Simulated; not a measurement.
HfSnO4 on the sites of monoclinic HfO2 (relaxed group P2/c): a single-point calculation in a plane-wave code (r2SCAN). Cell and atoms come from a relaxation with r2SCAN.

Input (YAML):
```yaml
crystal:
  lattice:
    - [5.2171940886, 0.0488213518, 0.4232797683]
    - [0.0487054085, 4.828598061, 0.0056888412]
    - [-0.4641450461, -0.0020514632, 5.7210725565]
  atoms:
    - { symbol: Hf, position: [0.2499999572, 0.499999684, 0.6733012516] }
    - { symbol: Sn, position: [0.7500000443, 0.9999989752, 0.8334464821] }
    - { symbol: Hf, position: [0.7500000428, 0.500000316, 0.3266987484] }
    - { symbol: Sn, position: [0.2499999557, 1.0248e-06, 0.1665535179] }
    - { symbol: O, position: [0.4248337214, 0.7731583436, 0.8921071945] }
    - { symbol: O, position: [0.5827043867, 0.2726814842, 0.6086627334] }
    - { symbol: O, position: [0.5751662786, 0.2268416564, 0.1078928055] }
    - { symbol: O, position: [0.4172956133, 0.7273185158, 0.3913372666] }
    - { symbol: O, position: [0.0827041201, 0.2726818049, 0.3913372738] }
    - { symbol: O, position: [0.9248353704, 0.7731572269, 0.1078923223] }
    - { symbol: O, position: [0.9172958799, 0.7273181951, 0.6086627262] }
    - { symbol: O, position: [0.0751646296, 0.2268427731, 0.8921076777] }
kpoints:
  mp_grid: { grid: [6, 6, 4] }
  band_path:
    path:
      - [0.0, 0.0, 0.0]
      - [3.248e-07, 0.0, -0.5]
      - [-0.4999996752, 0.0, -0.5]
      - [-0.5, 0.0, 0.0]
      - [-0.5, -0.5, -7.335e-07]
      - [-0.4999996752, -0.5, -0.5000007335]
      - [3.248e-07, -0.5, -0.5000007335]
      - [0.0, -0.5, -7.335e-07]
      - [0.130208, 0.348958, 0.0]
    npoints: 1
hamiltonian:
  xc: r2scan
scf:
  occupations: { method: fixed }
  n_extra_bands: 7
output:
  forces: true
  stress: true
  eigenvalues: true
```

It took 9.5 s on 1 × NVIDIA H100 80GB HBM3 with 2 threads of AMD EPYC 7R13 Processor (Zen 3), on a shared host; peak host memory 1.3 GiB.

Problem. What does the program print?

Solution. Output, abridged:
```
Warning: the atoms were moved onto the symmetric positions of the space group found under crystal.symmetry.tolerance 1.0e-5 (fractional […]
Pseudopotential: Hf, paw, valence charge 26, recommended cutoff 500 eV (meta_gga)
Pseudopotential: Sn, paw, valence charge 14, recommended cutoff 500 eV (meta_gga)
Pseudopotential: O, paw, valence charge 6, recommended cutoff 500 eV (meta_gga)
Functional definition: r2SCAN
Crystal: 12 atoms, lattice volume = 145.059 Å³
Basis set: ecut = 500 eV, 3697 PW (Γ)
Bands: 71, of which v1, the nominal top of the filled ones, is band 64 counted from 1 (63 counted from 0)
Symmetry: 4 space group operations
Space group: P2/c (ITA 13)
k-points: 60 of 144
SCF 1 converged in 9 iterations: F = -48104.941297 eV  dr2 = 7.07e-9
NSCF: frozen V_eff on 9 k-points
Free energy (F): -48104.941297 eV
Fermi energy:    10.519370 eV
--- Forces (eV/Å), atoms counted from 1 ---
  atom   1  Hf    -0.00026     0.00000      0.00322
  atom   2  Sn    -0.00010     0.00000      0.00126
  atom   3  Hf      0.00026      0.00000    -0.00322
  atom   4  Sn      0.00010      0.00000    -0.00126
  atom   5  O     -0.00044    -0.00140    -0.00155
  atom   6  O       0.00228    -0.00063    -0.00088
  atom   7  O       0.00044      0.00140      0.00155
  atom   8  O     -0.00228      0.00063      0.00088
  atom   9  O       0.00210    -0.00064      0.00124
  atom  10  O     -0.00068    -0.00140      0.00146
  atom  11  O     -0.00210      0.00064    -0.00124
  atom  12  O       0.00068      0.00140    -0.00146
--- Stress (GPa, compression-positive) ---
        0.028094      -0.018527       0.001785
       -0.018532       0.010651      -0.001502
        0.001785      -0.001501       0.006151
  P = ⅓ Tr σ = 0.0150 GPa (0.150 kbar)
```
The trailing digits, and the zero of the energies, depend on the potentials and thresholds.

The file bands.tsv (bands near the Fermi energy, numbered from 0, rounded):
```tsv
# k_distance	band_59	band_60	band_61	band_62	band_63	band_64	band_65	band_66	band_67
# fermi_ev = 10.519370
# [0, 0, 0] at k_distance = 0.000000
# [0.0000003248, 0, -0.5] at k_distance = 0.547328
# [-0.4999996752, 0, -0.5] at k_distance = 1.147605
# [-0.5, 0, 0] at k_distance = 1.694933
# [-0.5, -0.5, -0.0000007335] at k_distance = 2.345645
# [-0.4999996752, -0.5, -0.5000007335] at k_distance = 2.892974
# [0.0000003248, -0.5, -0.5000007335] at k_distance = 3.493251
# [0, -0.5, -0.0000007335] at k_distance = 4.040579
# [0.130208, 0.348958, 0] at k_distance = 5.153419
# levels_relative_to = fermi_ev
0.000	-0.640	-0.441	-0.241	-0.087	-0.067	4.121	5.362	6.424	6.449
0.547	-0.775	-0.705	-0.512	-0.291	-0.058	5.348	5.717	6.308	6.464
1.148	-0.919	-0.456	-0.456	-0.388	-0.388	5.352	5.352	6.463	6.463
1.695	-0.656	-0.316	-0.316	-0.275	-0.275	4.647	4.647	6.325	6.325
2.346	-0.761	-0.365	-0.365	-0.242	-0.242	5.487	5.487	6.238	6.238
2.893	-0.978	-0.678	-0.678	-0.368	-0.368	5.292	5.292	6.649	6.649
3.493	-0.934	-0.777	-0.380	-0.345	-0.184	4.613	6.334	6.590	6.748
4.041	-0.585	-0.272	-0.259	-0.206	-0.054	5.724	5.892	6.120	6.245
5.153	-0.640	-0.436	-0.405	-0.238	0.004	5.360	5.967	6.327	6.368
```
In order the rows are Γ, Z, D, B, A, E, C₂, Y₂, (0.130, 0.349, 0).

The r2SCAN gap is indirect, 4.12 eV (k = (0.130, 0.349, 0) to Γ), below the direct gap of 4.19 eV at Γ. The mean stress is close to zero (0.01 GPa).

No spin polarisation. The prototype was imposed, so other structures may be more stable.

No spin-orbit coupling is included; it can move band edges with weight on the heavy atoms by tenths of an eV.
